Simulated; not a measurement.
# LaAs in the WC-type structure: what the numbers say

Computed with an electronic-structure code (plane waves, PAW, 500 eV cutoff): r²SCAN, scalar-relativistic, no spin polarisation, 10×10×10 k-mesh, Gaussian smearing of 0.05 eV; PAW files: the program's generated set soft_2.

The start was a prototype's sites filled with these elements. The Crystallography Open Database lists the compound in space group Fm-3m (rock salt), so this is a trial structure.

The relaxed structure (symmetry read at 0.01 Å). The structure is hexagonal, space group P-6m2 (No. 187). Conventional cell: a = 4.230 Å, b = 4.230 Å, c = 3.877 Å, α = 90.00°, β = 90.00°, γ = 120.00°. Around La (site symmetry -6m2) lie 6 As at 3.12 Å. Around As (site symmetry -6m2) lie 6 La at 3.12 Å. (Shells end 15 % past the nearest neighbour.)

Results at this level of theory:

- Volume: 30.04 Å³/atom
- Band gap: 0.04 eV (close to the smearing width)
- Smallest direct gap: 0.04 eV
- Bader charges: La 1.63; As -1.63 e
- f electrons (orthogonalised atomic orbitals): La 0.20
- Bulk modulus (Birch–Murnaghan): 63 GPa
- Pressure derivative B0′: 4.1

Formal charges La³⁺, As³⁻ balance and leave closed shells on every ion, so a gap is expected, but the run's is only 0.04 eV, under the smearing width; semilocal functionals make gaps too small.

How ionic is it?

Bader charges against formal ones: La +1.63 (+3), As −1.63 (−3). The cations give up 54 % of the formal charge; Bader charges stay under formal ones because the anions' density reaches into the cations' basins, the more so the higher the formal charge and the softer the anion.

How stiff is it, in energy terms?

B0·V0 = 62.7 GPa × 30.08 Å³ = 11.78 eV/atom sets the scale: near the minimum ΔE ≈ ½ B0 V0 x², with x = V/V0 − 1, and a pressure of 0.6 GPa squeezes the volume by about 1 %. At the ends of the curve: x = −4.1 % predicts 10.0 meV/atom and the run gives 10.7; x = +6.9 % predicts 27.8 meV/atom and the run gives 24.8. The curve is steeper than the parabola on the compressed side and flatter on the expanded side: the bulk modulus rises with pressure.

Spin–orbit coupling, which matters for such heavy elements, is left out.

Wall times with 2 atoms in the input, where recorded: r2SCAN single point, 40 s; r2SCAN fixed-volume relaxation (5 runs), 36 to 43 s each. They ran on 2 threads of Arm Neoverse V2. Launch command: `dft run input.yaml --threads 2 --pin off --max-ram 2662MiB --backend cpu --events-out ev --progress --plain --runs-dir out`. This isn't a like-for-like benchmark. The hosts were shared, so the times are rough. The program was a development build.
